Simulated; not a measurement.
Notes on SiHCl₂

```
Si Cl H
1.0
     6.18725    0.00000    0.00000
     3.09363   -5.95137    0.00000
     0.60589    0.00000   -9.85534
Si Cl H
4 8 4
Direct
  0.32971 0.73732 0.42199
  0.93297 0.73732 0.07801
  0.67029 0.26268 0.57801
  0.06703 0.26268 0.92199
  0.96452 0.77844 0.41871
  0.25704 0.77844 0.08129
  0.03548 0.22156 0.58129
  0.74296 0.22156 0.91871
  0.43754 0.63738 0.64300
  0.92508 0.63738 0.85700
  0.56246 0.36262 0.35700
  0.07492 0.36262 0.14300
  0.41800 0.88000 0.36700
  0.70200 0.88000 0.13300
  0.58200 0.12000 0.63300
  0.29800 0.12000 0.86700
```

The numbers come from plane-wave PAW DFT: LDA, no spin polarisation, 420 eV, 5×5×3 Γ-centred k points, gaussian occupations (width 0.2757 eV). Nothing was relaxed.

(1) Is it stable against the elements?

(2) Which atom feels the largest force, and which way?

(3) What happens at the Fermi level?

(4) Is the cell too large or too small?

(5) How is the charge shared?

Origin: a known structure type with other elements, at an estimated volume, so it need not be a known compound. Caveats: many states at the Fermi level without spin polarisation, so a magnetic state may lie lower; atoms or cell far from equilibrium; wide smearing.

Results:

(1) -0.23 eV an atom against the elements' usual phases (free molecules for gases, crystals otherwise, with no correction for O₂ or N₂), so it is bound against them; other compounds may still compete. Relaxing would lower it.

(2) The largest is on Si1 (and as large on other atoms): 3.33 eV/Å, components (-2.39, 1.90, -1.34). It makes 177° with the line to a nearest neighbour, H13 at 1.39 Å, pointing away from it.

(3) It is a metal, with about 11 states/eV a cell as the mean within 0.25 eV of the Fermi level, mostly Si p (39 %), Cl p (24 %) and Si s (22 %).

(4) The pressure is 0.8 GPa (compression positive), so with the atoms held at these fractions the cell would first expand; the forces are large, so a full relaxation may end otherwise. The principal stresses -1.7, 2.0, 2.0 GPa differ, so its shape would change too.

(5) Bader charges in e: Si +1.98, H -0.61, Cl -0.72 to -0.65. In the mean Si gives up most and Cl takes most.

Timing: the run behind this (16 atoms in its input) took 2.5 min of wall time on one thread of Arm Neoverse V2, with a peak memory of 0.65 GiB. The command was `dft run input.yaml --threads 1 --pin off --max-ram 2560MiB --backend cpu --events-out ev --progress --plain --runs-dir out`. The host was shared with other jobs. The program was a development build.
